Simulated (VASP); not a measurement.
Runs of VASP 6.6.1 on DyS. It takes space group Pm-3m (No. 221, cubic). Conventional cell: a = 3.310 Å, b = 3.310 Å, c = 3.310 Å, α = 90.00°, β = 90.00°, γ = 90.00°. Around Dy (site symmetry m-3m) lie 8 S at 2.87 Å. Around S (site symmetry m-3m) lie 8 Dy at 2.87 Å. The cell comes from a database or a generator and needn't be the stable form of this composition.

```tsv
level	gap on the mesh (eV)	pressure (GPa)	moment (μB)	relaxed volume (Å³/atom)
PBE+D2	none	0.1	4.47	20.67
PBE	none	0.0	4.46	(c)
PBE+dDsC	none	0.0	4.47	(b)
PBE+D3	none	0.0	4.47	(a)
PBE+rVV10	none	0.0	4.47	20.21
PBE+D3(BJ)	none	0.0	4.47	19.66
PBE+D4	none	0.0	4.47	19.86
```

Alike in all rows: task relaxation of cell and atoms; potentials or basis VASP PAW PBE potentials, release 64 (Dy, S); spin collinear, ferromagnetic start; cell relaxed; k mesh 6 × 6 × 6; cutoff (eV) 600; smearing fermi-dirac 0.05 eV.

Task: Estimate the missing entries.

Result: (a) 19.83; (b) 20.08; (c) 20.71.

Caveats: the magnetic or orbital state may not be the lowest; spin-orbit coupling is left out, which moves the levels of the heavy elements; without U or exact exchange the f levels are misplaced, which can close gaps and shift moments and volumes; pairwise dispersion overbinds metals, which lowers pressure and volume (some runs); atom-pairwise D2, TS and ULG terms overbind metals (some runs).

A k mesh can miss the band edges, and the runs leave out spin-orbit coupling on Dy.

A gap of «none» marks a metal or a gap under the smearing width.

Run times: 7 timed runs behind this (inputs of 2 atoms) took 3.9 to 8.6 min of wall time each (median 5.6 min), on one MPI rank of Intel Xeon Platinum 8488C (Sapphire Rapids). Among them: PBE cell relaxation, 3.9 min; PBE+D4 cell relaxation, 3.9 min; PBE+D3 cell relaxation, 4.5 min; PBE+D3(BJ) cell relaxation, 5.6 min; PBE+D2 cell relaxation, 7.7 min. Each time covers all that its run computed. The hosts were shared with other jobs, which can slow a run.
